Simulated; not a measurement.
Level of theory: DFT PBE, scalar-relativistic, plane waves, PAW. Several structures of HfTa₂N₄ were relaxed, and the powder pattern of one of them was computed from 10° to 70° in 2θ (λ = 1.5406 Å; lines under 1 % are left out).

Cu Kα1 powder pattern (kinematic, no thermal factors).
```json
{"2θ (°)": "17.65", "relative intensity": "73"}
{"2θ (°)": "20.83", "relative intensity": "26"}
{"2θ (°)": "28.30", "relative intensity": "12"}
{"2θ (°)": "28.70", "relative intensity": "12"}
{"2θ (°)": "33.55", "relative intensity": "30"}
{"2θ (°)": "34.69", "relative intensity": "15"}
{"2θ (°)": "35.40", "relative intensity": "99"}
{"2θ (°)": "35.73", "relative intensity": "97"}
{"2θ (°)": "40.75", "relative intensity": "100"}
{"2θ (°)": "42.39", "relative intensity": "45"}
{"2θ (°)": "45.00", "relative intensity": "6"}
{"2θ (°)": "45.36", "relative intensity": "14"}
{"2θ (°)": "46.19", "relative intensity": "14"}
{"2θ (°)": "51.76", "relative intensity": "5"}
{"2θ (°)": "52.00", "relative intensity": "5"}
{"2θ (°)": "54.01", "relative intensity": "9"}
{"2θ (°)": "54.80", "relative intensity": "4"}
{"2θ (°)": "55.89", "relative intensity": "4"}
{"2θ (°)": "58.54", "relative intensity": "17"}
{"2θ (°)": "59.44", "relative intensity": "16"}
{"2θ (°)": "60.26", "relative intensity": "63"}
{"2θ (°)": "61.65", "relative intensity": "6"}
{"2θ (°)": "62.81", "relative intensity": "6"}
{"2θ (°)": "62.83", "relative intensity": "3"}
{"2θ (°)": "63.70", "relative intensity": "3"}
{"2θ (°)": "63.82", "relative intensity": "5"}
{"2θ (°)": "65.69", "relative intensity": "1"}
{"2θ (°)": "66.48", "relative intensity": "2"}
{"2θ (°)": "67.11", "relative intensity": "2"}
{"2θ (°)": "69.87", "relative intensity": "4"}
```

Question: Which structure gives it?
A.

```cif
data_structure
_symmetry_space_group_name_H-M 'Cmmm'
_symmetry_Int_Tables_number 65
_cell_length_a 6.2148
_cell_length_b 8.5218
_cell_length_c 3.1511
_cell_angle_alpha 90.000
_cell_angle_beta 90.000
_cell_angle_gamma 90.000
_cell_volume 166.89
loop_
_atom_site_label
_atom_site_type_symbol
_atom_site_symmetry_multiplicity
_atom_site_Wyckoff_symbol
_atom_site_fract_x
_atom_site_fract_y
_atom_site_fract_z
_atom_site_occupancy
Hf1 Hf 2 a 0.00000 0.00000 0.00000 1
Ta1 Ta 4 f 0.25000 0.25000 0.50000 1
N1 N 4 h 0.23799 0.00000 0.50000 1
N2 N 4 i 0.50000 0.75476 0.00000 1
```

B.

```cif
data_structure
_symmetry_space_group_name_H-M 'C2/m'
_symmetry_Int_Tables_number 12
_cell_length_a 11.6142
_cell_length_b 3.1271
_cell_length_c 5.3178
_cell_angle_alpha 90.000
_cell_angle_beta 116.692
_cell_angle_gamma 90.000
_cell_volume 172.55
loop_
_atom_site_label
_atom_site_type_symbol
_atom_site_symmetry_multiplicity
_atom_site_Wyckoff_symbol
_atom_site_fract_x
_atom_site_fract_y
_atom_site_fract_z
_atom_site_occupancy
Hf1 Hf 2 a 0.00000 0.00000 0.00000 1
Ta1 Ta 4 i 0.27981 0.00000 0.27979 1
N1 N 4 i 0.36665 0.50000 0.54934 1
N2 N 4 i 0.36067 0.00000 0.00107 1
```

C.

```cif
data_structure
_symmetry_space_group_name_H-M 'P3m1'
_symmetry_Int_Tables_number 156
_cell_length_a 3.4113
_cell_length_b 3.4113
_cell_length_c 8.9610
_cell_angle_alpha 90.000
_cell_angle_beta 90.000
_cell_angle_gamma 120.000
_cell_volume 90.31
loop_
_atom_site_label
_atom_site_type_symbol
_atom_site_symmetry_multiplicity
_atom_site_Wyckoff_symbol
_atom_site_fract_x
_atom_site_fract_y
_atom_site_fract_z
_atom_site_occupancy
Hf1 Hf 1 a 0.00000 0.00000 0.71043 1
Ta1 Ta 1 c 0.66667 0.33333 0.38458 1
Ta2 Ta 1 b 0.33333 0.66667 0.04211 1
N1 N 1 b 0.33333 0.66667 0.78024 1
N2 N 1 b 0.33333 0.66667 0.26226 1
N3 N 1 a 0.00000 0.00000 0.47776 1
N4 N 1 a 0.00000 0.00000 0.01061 1
```

Answer: A. Its strongest line, at 2θ = 40.75°, has d = λ/(2 sin θ) = 2.213 Å and is the (2 0 1) reflection of the conventional Cmmm cell with a = 6.215 Å, b = 8.522 Å, c = 3.151 Å. The others have their strongest lines at 33.2° (B); 31.9° (C).

The cells needn't be stable.
